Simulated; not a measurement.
**Single run: LaBi$_{2}$BrO$_{4}$**

Input:

```yaml
crystal:
  lattice:
    - [3.73302578, -0.01949879, 0.13310615]
    - [-0.01949879, 3.78782548, -0.03556048]
    - [0.31466588, -0.08406578, 9.2797036]
  atoms:
    - { symbol: Br, position: [0.981653, 0.011241, 0.492528] }
    - { symbol: La, position: [0.016291, 0.984412, 0.998641] }
    - { symbol: O, position: [0.502942, 0.978658, 0.857819] }
    - { symbol: O, position: [0.027915, 0.499936, 0.849822] }
    - { symbol: O, position: [0.47964, 0.990859, 0.144529] }
    - { symbol: O, position: [0.024975, 0.524904, 0.140116] }
    - { symbol: Bi, position: [0.527364, 0.504892, 0.729747] }
    - { symbol: Bi, position: [0.475902, 0.502348, 0.264332] }
kpoints:
  mp_grid: { grid: [5, 5, 2], shift: [0.5, 0.5, 0.5] }
magnetization:
  spin_polarized: false
scf:
  occupations: { method: fermi_dirac }
hamiltonian:
  pseudopotentials: { kind: paw }
  xc: r2scan
  dispersion: d4
basis:
  ecutwfc: 500
output:
  forces: true
  stress: true
  eigenvalues: true
```

Launch command:

```bash
dft run input.yaml --threads 1 --pin off --max-ram 2560MiB --backend cpu --events-out ev --progress --plain --runs-dir out
```

Origin of the cell: a known structure type with other elements, at an estimated volume, so it need not be a known compound.

The smearing width isn't typed, so it takes its default of 0.1 eV.

Output (shortened):

```
Pseudopotentials: kind: paw
Pseudopotential: Br, paw, valence charge 7, recommended cutoff 500 eV (meta_gga), Br.paw
Pseudopotential: La, paw, valence charge 11, recommended cutoff 500 eV (meta_gga), La.paw
Pseudopotential: O, paw, valence charge 6, recommended cutoff 500 eV (meta_gga), O.paw
Pseudopotential: Bi, paw, valence charge 15, recommended cutoff 500 eV (meta_gga), Bi.paw
Functional definition: r2SCAN
  exchange = r2scan_x(k0 = k0, k1 = k1, a1 = a1)
  correlation = r2scan_c
Crystal: 8 atoms, lattice volume = 131.043 Å³
Basis set: ecut = 500 eV, 3319 PW (Γ), exchange–correlation on 120×120×288 points (64 copies of the dense FFT grid, shifted against one another)
Bands: 44, of which v1, the nominal top of the filled ones, is band 36 counted from 1 (35 counted from 0)
[… 15 lines left out …]
Initial density: superposition of atomic densities (neutral atoms: chi_scale 0, normalization atom), corrected by the library's trained network
Functional: x = r2scan, c = r2scan; τ floored in thin density (d = 2e-4 eV/Å³)
SCF iter   1: F=—  HF=-36158.946199 eV  Δρ=8.98e-3  dr2=1.13e-1  dr2_τ=3.76e-1
SCF iter   2: F=—  HF=-36159.195689 eV  Δρ=4.62e-3  dr2=1.50e-2  dr2_τ=2.96e-3  defer=43
SCF iter   3: F=—  HF=-36159.196081 eV  Δρ=1.56e-3  dr2=2.16e-3  dr2_τ=2.40e-4  defer=18
SCF iter   4: F=—  HF=-36159.196362 eV  Δρ=4.29e-4  dr2=1.74e-4  dr2_τ=2.13e-5  defer=18
SCF iter   5: F=—  HF=-36159.196384 eV  Δρ=1.14e-4  dr2=1.75e-5  dr2_τ=1.10e-6  defer=18
SCF iter   6: F=—  HF=-36159.196390 eV  Δρ=3.51e-5  dr2=1.32e-6  dr2_τ=1.80e-7  defer=18
SCF iter   7: F=—  HF=-36159.196390 eV  Δρ=1.97e-5  dr2=4.39e-7  dr2_τ=6.18e-8  defer=18
SCF iter   8: F=-36159.196390 eV  HF=-36159.196390 eV  Δρ=4.68e-6  dr2=2.64e-8  dr2_τ=1.29e-9
SCF 1 converged in 8 iterations: F = -36159.196390 eV  dr2 = 2.64e-8
SCF converged after 8 iterations
Free energy (F): -36159.196390 eV
Harris-Foulkes:  -36159.196390 eV  (|F-HF|=4.02e-9)
Internal energy: -36159.196390 eV  (E = F + TS)
E sigma→0 (E₀):  -36159.196390 eV
Entropy (-TS):   -0.000000 eV (-0.000 meV/atom)
Fermi energy:    11.482980 eV
--- Per-component energies (eV) ---
  E_band       = -152.848978
  E_kinetic    = 1662.561326
  E_local      = -5870.611642  (includes V_loc(G=0)·N_el)
  E_nonlocal   = 1491.260404
  E_hartree    = 2173.462676
  E_xc         = -969.226591
  E_vxc        = -1024.323083  (∫ρ·V_xc dr)
  E_paw        = -29731.026553  (= ΣΔE_a)
  E_vpaw       = -820.573062  (= ΣTr[D̂ρ^β])
  E_aug_tail   = 0.003563  (compensation charges beyond the density's cutoff)
  E_vtau       = 61.903185  (kinetic-family band-sum trace: ∫τ·v_τ [+ j·A + Jᵃ·Aᵃ] dr)
  E_ewald      = -4916.176404
  E_disp       = -0.976818  (pairwise vdW)
  E_core_change = 1.533649  (= ΣΔE_core)
  E_smearing   = -0.000000  (= −TS)
  Σ components = -36159.196390   (vs F -36159.196390, Δ=0.00e0)
--- Forces (eV/Å), atoms counted from 1 ---
  atom   1  Br     0.195564    -0.147199     0.041526
  atom   2  La    -2.005455     2.021228     0.021331
  atom   3  O      2.064709     0.889107    -2.998734
  atom   4  O     -1.215212    -1.000076    -1.870761
  atom   5  O      0.978199     0.827860     2.349206
  atom   6  O     -1.190494    -1.904998     2.181273
  atom   7  Bi     0.653690    -0.558433    -0.408998
  atom   8  Bi     0.518986    -0.127445     0.685050
  max |Σ_I F_I| component: 1.07e-4 eV/Å
--- Stress (GPa, compression-positive) ---
       26.695571       1.010987      -3.379508
        1.010987      22.663303       0.459367
       -3.379507       0.459366      19.715608
  P = ⅓ Tr σ = 23.0248 GPa (230.248 kbar)
```

Caveats: no spin-orbit coupling, though heavy elements are present.

The run took 38 s on 1 thread of Arm Neoverse V2, on a shared host, peak memory 0.67 GiB, from the program's own first density.
